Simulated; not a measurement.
AlGaAs₂ as one 4-atom ordering (P-4m2) on the zincblende lattice, relaxed with r2SCAN, was run in a PAW code under altered settings. All numbers are computed, without spin polarisation but where a row says otherwise.

```yaml
crystal:
  lattice:
    - [4.01551, 0.00000, 0.00000]
    - [0.00000, 4.01551, 0.00000]
    - [0.00000, 0.00000, 5.66230]
  atoms:
    - { symbol: Al, position: [0.00000, 0.00000, 0.00000] }
    - { symbol: As, position: [0.00000, 0.50000, 0.24927] }
    - { symbol: Ga, position: [0.50000, 0.50000, 0.50000] }
    - { symbol: As, position: [0.50000, 0.00000, 0.75073] }
```

The base run's other keys:
```yaml
kpoints:
  mp_grid: { grid: [4, 4, 2] }
hamiltonian:
  xc: hse06
scf:
  occupations: { method: fixed }
  n_extra_bands: 5
```

It takes 17 iterations with 1795 plane waves at 420 eV and 12 k points, and leaves a mean stress of +0.45 GPa. The gap over this mesh is 1.870 eV. It ran on 4 threads of Arm Neoverse N1, with other jobs on the host.

Outcomes, with energy and stress as changes against the base:
```tsv
setting	outcome	ΔF (meV/atom)	Δ mean stress (GPa)	gap on the mesh (eV)	iterations	wall time
hamiltonian.xc: hf	converged	–	+3.2	7.246	23	44 s
PBE hybrid, exx coeff 0.1, omega 0.1 1/Å	converged	–	+1.0	1.494	15	28 s
scf.occupations: fermi_dirac 0.2	converged	-0.2	0.0	1.868	24	32 s
```
A dash marks a value that wasn't obtained or can't be compared. Stress is positive in compression. The base took 29 s. The base's mesh is coarse for a hybrid, so its own values aren't converged.

- hamiltonian.xc: hf. The mean stress moves by +3.2 GPa and the gap on the mesh by +5.377 eV (to 7.246). It's another functional on the same cell, so totals aren't comparable.
- PBE hybrid, exx coeff 0.1, omega 0.1 1/Å. That is 10 % exact exchange, screened with ω = 0.1 1/Å, against HSE06's 25 % screened at 0.208 1/Å. The mean stress moves by +1.0 GPa and the gap on the mesh by -0.376 eV (to 1.494). Totals of different functionals aren't comparable. The program warns that on this mesh the truncation of the exchange isn't bounded, so part of the change can be an error of the mesh.

Within 1 meV an atom, 0.1 GPa and 0.005 eV of the base stay: scf.occupations: fermi_dirac 0.2.

Spin-orbit coupling is left out.

The stress of a hybrid is loosely converged in these runs.

The meshes of the hybrids are coarse, so their gaps aren't converged to the digits shown.
